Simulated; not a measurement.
6 guesses for Mg₃ZnO₄ and where they end

Computed with DFT PBE, scalar-relativistic, plane waves, PAW. All cells share a 420 eV cutoff and Γ-centred k meshes spaced about 0.3 Å⁻¹ or finer (0.25 for metals, 2π included). No spin polarisation in the final relaxations.

Each guess was relaxed in cell and atoms at zero pressure, within the symmetry of its start. These are static total energies at zero pressure. Coordination counts O atoms around Mg and Zn (those within 1.25 times the shortest such distance or 1.15 times the sum of covalent radii).

| guess | made from | start group | V start (Å³/atom) | end group | V end (Å³/atom) | coordination at the end | gap on mesh (eV) | E over the lowest end (meV/atom) |
| --- | --- | --- | --- | --- | --- | --- | --- | --- |
| 1 | a cell proposed by chemical analogy | R-3m | 10.9 | R-3m | 9.8 | Mg 6, Zn 6 | 3.13 | 5 |
| 2 | MnB4Mo3 type | Pm | 10.5 | Pmmm | 9.8 | Mg 6, Zn 6 | 2.81 | 2 |
| 3 | MnNi3O4 type | Cmmm | 12.7 | Cmmm | 9.8 | Mg 6, Zn 6 | 3.18 | 2 |
| 4 | a cell proposed by chemical analogy | I4/mmm | 10.9 | I4/mmm | 9.8 | Mg 6, Zn 6 | 2.37 | 0 |
| 5 | a cell proposed by chemical analogy | Pm-3m | 10.9 | Pm-3m | 9.8 | Mg 6, Zn 6 | 2.14 | 1 |
| 6 | SnTe4Pb3 type | P4/mmm | 13.5 | ? | ? | ? | ? | ? |

Guess 6 as it starts:

Space group P4/mmm (No. 123). a = 3.363 Å, b = 3.363 Å, c = 9.531 Å, α = 90.00°, β = 90.00°, γ = 90.00°
| atom | site | symmetry | x | y | z |
| --- | --- | --- | --- | --- | --- |
| Mg | 2h | 4mm | 0.5000 | 0.5000 | 0.7504 |
| Mg | 1b | 4/mmm | 0.0000 | 0.0000 | 0.5000 |
| Zn | 1a | 4/mmm | 0.0000 | 0.0000 | 0.0000 |
| O | 2g | 4mm | 0.0000 | 0.0000 | 0.2471 |
| O | 1c | 4/mmm | 0.5000 | 0.5000 | 0.0000 |
| O | 1d | 4/mmm | 0.5000 | 0.5000 | 0.5000 |

Q: Fill in the missing row: what does this guess relax into, and where does it rank?

A: It ends in Mg and Zn ordered on rock salt sites, space group P4/mmm (No. 123), with a = 3.025 Å, c = 8.541 Å, 9.8 Å³/atom and a gap of 2.48 eV; its coordination is Mg 6, Zn 6. It lies 3 meV/atom over the lowest end, within the noise of guess 3 and within the noise of guess 1. Counting O atoms around Mg and Zn, this end and the lowest (guess 4) both have Mg 6, Zn 6.

```yaml
crystal:
  lattice:
    - [3.02475, 0.00000, 0.00000]
    - [0.00000, 3.02475, 0.00000]
    - [0.00000, 0.00000, 8.54080]
  atoms:
    - { symbol: Mg, position: [0.50000, 0.50000, 0.75058] }
    - { symbol: Mg, position: [0.00000, 0.00000, 0.50000] }
    - { symbol: Mg, position: [0.50000, 0.50000, 0.24942] }
    - { symbol: Zn, position: [0.00000, 0.00000, 0.00000] }
    - { symbol: O, position: [0.00000, 0.00000, 0.25270] }
    - { symbol: O, position: [0.50000, 0.50000, 0.00000] }
    - { symbol: O, position: [0.00000, 0.00000, 0.74730] }
    - { symbol: O, position: [0.50000, 0.50000, 0.50000] }
```

Formation energies are uncorrected and refer to the elements' standard structures at the same level (O₂ as a molecule).

Q: Is the lowest end bound against the elements?

A: Yes: its formation energy is −2.337 eV/atom. It lies below the elements, which doesn't yet make it stable against other compounds or structures.

Kohn–Sham gaps at this level usually fall short of measured ones. With atoms moved at random, I4/mmm, Pm-3m and Pmmm came back. Without a clear test, and held by symmetry: Cmmm, P4/mmm and R-3m. A lower structure may well exist outside this small set. Some types were kept out of the candidates beforehand, so the set may lack a known form.

Timing: 12 of the runs behind this (PBE cell relaxation; inputs of 8 atoms) needed 9.7 s to 2.8 min of wall time each (median 41 s), on one thread of Intel Xeon at 2.7 GHz. Launch command: `dft run input.yaml --threads 1 --pin off --max-ram 2560MiB --backend cpu --events-out ev --progress --plain --runs-dir out`. The hosts were shared, and the program was a development build.
